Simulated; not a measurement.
## Structure search for Si2Br3

All numbers below come from DFT PBE, scalar-relativistic, plane waves, PAW. Settings: cutoff 420 eV, Γ-centred meshes spaced at most about 0.3 Å⁻¹, and about 0.25 Å⁻¹ or finer for metals (2π included), Gaussian smearing. No spin polarisation.

The zero of energy is the elements' standard structures at the same level; no fitted shifts are applied. The references include crystalline Br.

All energies are static (0 K, no zero-point motion). The comparison covers the computed candidates alone. The k mesh leaves some 4 meV/atom of noise in the energy of each metallic cell. No dispersion correction is applied, so the spacing and binding between layers, chains or molecules are poorly described (P-3m1, R-3m, P321, P-6m2, P6/mmm at 36.3 Å³/atom and others), and this can change margins and order among such cells. In P-3m1, R-3m, P6/mmm at 35.8 Å³/atom, P321, P-6m2 and others an odd number of electrons in the primitive cell allows no gap without spin; a larger cell or a magnetic state could open one. The reference form of Br is held partly by dispersion forces, which this level lacks.

Invented guesses were relaxed alike, and ends that match in structure were merged. ΔE counts from the first row. Coordination counts Br atoms around Si (those within 1.25 times the shortest such distance or 1.15 times the sum of covalent radii, 1.27 where that leaves under three; a plus sign parts nearer from farther groups; the shortest distance is added where it exceeds 1.18 times the sum of covalent radii; a slash parts the counts of unlike sites). The ends were matched against large subsets of the Crystallography Open Database and the Materials Project, so a missing match doesn't prove that a structure is unreported.

| # | reached from | type and space group | atoms | Å³/atom | coordination | ΔE (meV/atom) | gap on mesh (eV) | in databases |
| --- | --- | --- | --- | --- | --- | --- | --- | --- |
| 1 | corundum type (R-3c) | corundum, R-3c (No. 167) | 10 | 27.7 | Si 6 from 2.9 Å | 0 | 0.00 | no match |
| 2 | Ga3Ni2 type (P-3m1) | P-3m1 (No. 164) | 5 | 30.9 | Si 6 from 2.8 Å | 65 | 0.00 | no match |
| 3 | tetradymite type (R-3m) | R-3m (No. 166) | 5 | 31.0 | Si 6 from 2.8 Å | 65 | 0.00 | no match |
| 4 | random cell | P6/mmm (No. 191) | 5 | 35.8 | Si 6 from 2.8 Å | 68 | 0.00 | no match |
| 5 | Nd2O3 type (P321) | P321 (No. 150) | 5 | 33.3 | Si 3 | 82 | 0.00 | no match |
| 6 | Fe3Ge2 type (P-6m2) | P-6m2 (No. 187) | 5 | 31.0 | Si 3/6 from 3.0 Å | 310 | 0.00 | no match |
| 7 | random cell | P6/mmm (No. 191) | 5 | 36.3 | Si 1 | 345 | 0.00 | no match |
| 8 | random cell | I4/mmm (No. 139) | 5 | 29.9 | Si 1 | 578 | 0.00 | no match |
| 9 | random cell | P4/mmm (No. 123) | 5 | 31.8 | Si 2/8+8 from 3.8 Å | 1083 | 0.00 | no match |

The lowest: Space group R-3c (No. 167), trigonal, a = 7.433 Å, c = 17.361 Å. Si is surrounded by 1 Si at 2.55 Å and 6 Br at 2.86–2.92 Å; Br is surrounded by 4 Si at 2.86–2.92 Å. Its energy over the elements is +0.06 eV/atom. The separate elements lie lower, so it is unstable against them. An observed structure of this formula, if there is one, may be missing.

```cif
data_structure
_symmetry_space_group_name_H-M 'P 1'
_symmetry_Int_Tables_number 1
_cell_length_a 7.2045
_cell_length_b 7.2045
_cell_length_c 7.2045
_cell_angle_alpha 62.109
_cell_angle_beta 62.109
_cell_angle_gamma 62.109
_cell_volume 276.89
loop_
_atom_site_label
_atom_site_type_symbol
_atom_site_fract_x
_atom_site_fract_y
_atom_site_fract_z
_atom_site_occupancy
Si1 Si 0.82358 0.82358 0.82358 1
Si2 Si 0.67642 0.67642 0.67642 1
Si3 Si 0.17642 0.17642 0.17642 1
Si4 Si 0.32358 0.32358 0.32358 1
Br1 Br 0.09449 0.40551 0.75000 1
Br2 Br 0.75000 0.09449 0.40551 1
Br3 Br 0.40551 0.75000 0.09449 1
Br4 Br 0.90551 0.59449 0.25000 1
Br5 Br 0.25000 0.90551 0.59449 1
Br6 Br 0.59449 0.25000 0.90551 1
```

The second: Space group P-3m1 (No. 164), trigonal, a = 4.265 Å, c = 9.808 Å. Around Si lie 3 Br at 2.77 Å and 3 Br at 2.97 Å; Br on a site of symmetry -3m is surrounded by 6 Si at 2.97 Å; around Br on a site of symmetry 3m lie 3 Si at 2.77 Å. Counting Br atoms around Si, the first has Si 6 from 2.9 Å and the second has Si 6 from 2.8 Å. Cells relaxed within their symmetry can be saddle points. Some structure types and database cells were kept out of the candidates from the start, so a known form may be missing.
